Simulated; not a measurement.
The elements of this relaxed trial crystal are hidden behind letters.

```
lattice vectors (Å)
   1.8766    1.0834   12.2483
  -1.8766    1.0834   12.2483
   0.0000   -2.1669   12.2483
fractional positions
X 0.9330 0.9330 0.9330
X 0.1859 0.1859 0.1859
X 0.6918 0.6918 0.6918
X 0.4386 0.4386 0.4386
Z 0.9997 0.9997 0.9997
Q 0.2470 0.2470 0.2470
Q 0.7524 0.7524 0.7524
Q 0.4997 0.4997 0.4997
```

Level of theory: DFT PBE, scalar-relativistic, plane waves, PAW. Cutoff 420 eV, Γ-centred 12×12×12 mesh (8-atom cell), Gaussian smearing of 0.02 eV, no spin polarisation.

| Item | Value |
| --- | --- |
| Space group | R3m (No. 160) |
| Conventional cell | a = 3.753 Å, c = 36.745 Å |
| Volume per atom | 18.68 Å³ |
| Density | 4.45 g/cm³ |
| Formation energy | −0.654 eV/atom |
| Gap on the 12×12×12 mesh of the 8-atom cell | 1.67 eV |

Energies are uncorrected and count from the elements' standard states at the same level.

Task: X is an s-block element of period 2, Z is a p-block element of period 5 and Q is a p-block element of period 4. Which elements are they?

Result: X = Be, Z = Te, Q = Se, so the formula is Be4TeSe3. Density times volume gives a mean mass of 4.45 × 18.68/1.6605 = 50.1 u per atom, and this set has 50.1 u. Around Be on its first site lie 3 Se at 2.28 Å and 1 Te at 2.45 Å; around Te lie 4 Be at 2.36–2.45 Å; Se on its first site is surrounded by 4 Be at 2.25–2.28 Å; 5 more sites not described. Other sets within the hints have nearly the same mass, so mass alone doesn't settle it; this one was computed.

These runs have no spin–orbit coupling, which can matter for Te. Kohn–Sham gaps at this level usually fall short of measured ones. The missing spin–orbit coupling can work the other way here. Symmetry constrained the relaxation, so the result can be a saddle point.

Time and hardware: of two of the runs behind this (PBE cell relaxation; inputs of 8 atoms), the shorter needed 27 s of wall time and the longer 7.2 min, on one thread of Intel Xeon Platinum 8488C (Sapphire Rapids). Launch command: `dft run input.yaml --threads 1 --pin off --max-ram 2560MiB --backend cpu --events-out ev --progress --plain --runs-dir out`. The hosts were shared, and the program was a development build.
